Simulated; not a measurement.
The calculation used DFT PBE, scalar-relativistic, plane waves, PAW. Cutoff 420 eV, Γ-centred meshes of about 0.25 Å⁻¹ or finer for metals and 0.3 Å⁻¹ for insulators (2π included), Gaussian smearing. No spin polarisation.

Temperature and zero-point effects are left out.

Two relaxed structures of Al5P2:

A. Space group R-3m (No. 166), trigonal, a = 3.508 Å, c = 35.422 Å. Around Al on a site of symmetry 3m lie 3 P at 2.50 Å and 4 Al at 2.84–2.89 Å; Al on a second site of symmetry 3m has 3 P at 2.48 Å and 4 Al at 2.87–2.89 Å; Al on a site of symmetry -3m has 6 Al at 2.84 Å; P has 6 Al at 2.48–2.50 Å.

B. Space group P-4m2 (No. 115), tetragonal, a = 3.810 Å, c = 9.968 Å. Around Al on a site of symmetry -4m2 lie 4 P at 2.37 Å and 12 Al at 3.81–3.92 Å; around Al on a site of symmetry 2mm lie 2 P at 2.39 Å, 2 Al at 2.74 Å and 2 Al at 2.98 Å; Al on a second site of symmetry 2mm has 6 Al at 2.71–2.74 Å and 2 Al at 2.98 Å; P has 4 Al at 2.37–2.39 Å.

Problem. Which is lower in energy, and by how much?

Solution. B is lower, by 45 meV/atom. A has space group R-3m (No. 166), 18.0 Å³/atom and no gap on its mesh; B has space group P-4m2 (No. 115), 20.7 Å³/atom and no gap. Counting Al atoms around P (those within 1.25 times the shortest such distance or 1.15 times the sum of covalent radii, 1.27 where that leaves under three), A has P 6 and B has P 4. The lower one is the more open, so pressure narrows the difference. Both come from trial cells of a structure search.

In R-3m, P-4m2 an odd number of electrons in the primitive cell allows no gap without spin; a larger cell or a magnetic state could open one. B has imaginary phonons (to 106i cm⁻¹), so it is a saddle point at this level. A kick in its own cell came back all the same. Other cells relaxed within their symmetry can be saddle points.

Wall-clock times, where recorded: PBE cell relaxation (2 runs, 7 atoms), 35 to 69 s each on one thread; PBE phonon run, 2.2 min on 3 threads. They ran on Intel Xeon 6975P-C (Granite Rapids). Launch command of the longest: `dft run input.yaml --threads 3 --pin off --max-ram 7680MiB --backend cpu --events-out ev --progress --plain --runs-dir out`. The times give a sense of scale, and aren't a controlled comparison. The hosts were shared with other jobs. The program was a development build.
